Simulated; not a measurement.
**RuAs2 (CdI2 type): equation of state**

An exercise on one series of results from a longer session: the logs are not shown, and one member is left open.

Method: DFT PBEsol, scalar-relativistic, plane waves, PAW.

1 further run of the same task is left out (it didn't finish).

### The structure to begin with

Symmetry: P-3m1, No. 164, trigonal system. The conventional cell has a = 3.212 Å, b = 3.212 Å, c = 5.470 Å, α = 90.00°, β = 90.00°, γ = 120.00°. Ru (site symmetry -3m) has 6 As at 2.50 Å as nearest neighbours. As (site symmetry 3m) has 3 Ru at 2.50 Å and 3 As at 2.82 Å as nearest neighbours.

Coordinates:

```
CELL_PARAMETERS angstrom
3.21223 0.00000 0.00000
-1.60612 2.78187 0.00000
0.00000 0.00000 5.47049
ATOMIC_POSITIONS crystal
Ru 0.00000 0.00000 0.00000
As 0.33333 0.66667 0.30543
As 0.66667 0.33333 0.69457
```

This cell comes from an earlier session at PBEsol: 16.295 Å³/atom at 0.02 GPa, on a 12×12×6 mesh.

Volume factors to run: 0.980, 1.020, 0.960, 1.040.

The first run:

Contents of input.yaml:

```yaml
crystal:
  lattice:
    - [3.1906724157, 0.0, 0.0]
    - [-1.5953362079, 2.7632033672, 0.0]
    - [0.0, 0.0, 5.4337774293]
  atoms:
    - { symbol: Ru, position: [0.0, 0.0, 0.0] }
    - { symbol: As, position: [0.3333333333, 0.6666666667, 0.3054278561] }
    - { symbol: As, position: [0.6666666667, 0.3333333333, 0.6945721439] }
basis:
  ecutwfc: 420
  ecutrho_ratio: 4
kpoints:
  mp_grid: { grid: [12, 12, 6] }
hamiltonian:
  xc: pbesol
scf:
  occupations: { method: gaussian, width: 0.05 }
output:
  forces: true
  stress: true
  eigenvalues: true
relax:
  f_tol: 0.01
  max_steps: 40
  cell: { stress_tol: 0.1, fix: [volume] }
```

Command:

```bash
dft run input.yaml --threads 4 --pin off --max-ram 4096MiB --backend cpu --events-out ev --progress --plain --runs-dir out
```

Steps of the session up to this table: At 0.980 of the relaxed volume; Volume × 1.020; Volume × 0.960; Scaling the volume by 1.040.

One of the session's tables, all rows but one given; the rest of the session is left out.

It belongs to the step «Energy and pressure against volume». 

| volume (Å³/atom) | energy (meV/atom) | pressure (GPa) |
| --- | --- | --- |
| 15.643 | 10.08 | 5.33 |
| 15.969 | ? | ? |
| 16.295 | 0.00 | 0.02 |
| 16.621 | 2.26 | -2.19 |
| 16.947 | 8.71 | -4.06 |

**Question.** Estimate the row for volume (Å³/atom) = 15.969.

Worked estimate for «energy (meV/atom)». A straight line through the neighbours (15.643, 10.08) and (16.295, 0.00) gives 10.08 + (0.00 − 10.08) × (15.969 − 15.643) / (16.295 − 15.643) = 5.04; a parabola fitted to 3 rows on both sides gives 2.61.

As computed: energy (meV/atom): 2.38; pressure (GPa): 2.40. In «energy (meV/atom)» the line misses by +2.66 and the parabola by +0.23.

Wall-clock times with 3 atoms in the input, where recorded: PBEsol fixed-volume relaxation (4 runs), 8.9 to 9.3 s each; PBEsol single point, 9.5 s. They ran on 4 threads (processor not recorded). The times give a sense of scale, and aren't a controlled comparison. The program was a development build.
